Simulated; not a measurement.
## Trial structure types under relaxation

Method: DFT r2SCAN, scalar-relativistic, plane waves, PAW. Settings: cutoff 500 eV, Γ-centred meshes no coarser than 0.19 Å⁻¹ for metals and 0.3 Å⁻¹ for insulators (2π included), Gaussian smearing.

Each formula is placed on the named type at a guessed volume, then cell and atoms relax at zero pressure without lowering the symmetry. Keeping the type says nothing about stability against other structures or lower symmetry. Neighbours of unlike kind (in an element, all neighbours) are counted within 25 % of the shortest distance of their pair. The atoms listed around a site end at a clear gap in distance instead, so their number can differ.

Run without spin polarisation, though moments may exist and would change the cell: CO.

Task: Sn on the alpha-mercury type (R-3m, No. 166): does the type hold?

Result: No, it turns into the fcc structure, Fm-3m (No. 225), a = 4.783 Å. Sn is coordinated by 12 Sn at 3.38 Å.

Task: Does Sn keep the iodine type (Cmce, No. 64)?

Result: No, it ends in I4/mmm (No. 139) with a = 3.619 Å, c = 4.134 Å. Around Sn lie 8 Sn at 3.29 Å, 4 Sn at 3.62 Å and 2 Sn at 4.13 Å.

Task: Sn on the samarium (9R) type (R-3m, No. 166): does the type hold?

Result: Yes: a = 3.353 Å, c = 25.111 Å. Sn on Wyckoff site a (1 atom of the primitive cell) is coordinated by 12 Sn at 3.35–3.38 Å; around Sn on Wyckoff site c (2 atoms of the primitive cell) lie 12 Sn at 3.35–3.42 Å.

Task: Does CO keep the tenorite type (C2/c, No. 15), with C for Cu?

Result: No, it ends in P4_2/mmc (No. 131) with a = 2.411 Å, c = 4.797 Å. C has 4 O at 1.70 Å; around O lie 4 C at 1.70 Å.

Cost: 4 timed runs behind this (r2SCAN cell relaxation) took 33 s to 3.5 min of wall time each, on 1 to 4 threads of Arm Neoverse V1 (where recorded). Some hosts were shared, so the times are rough. The program was a development build.
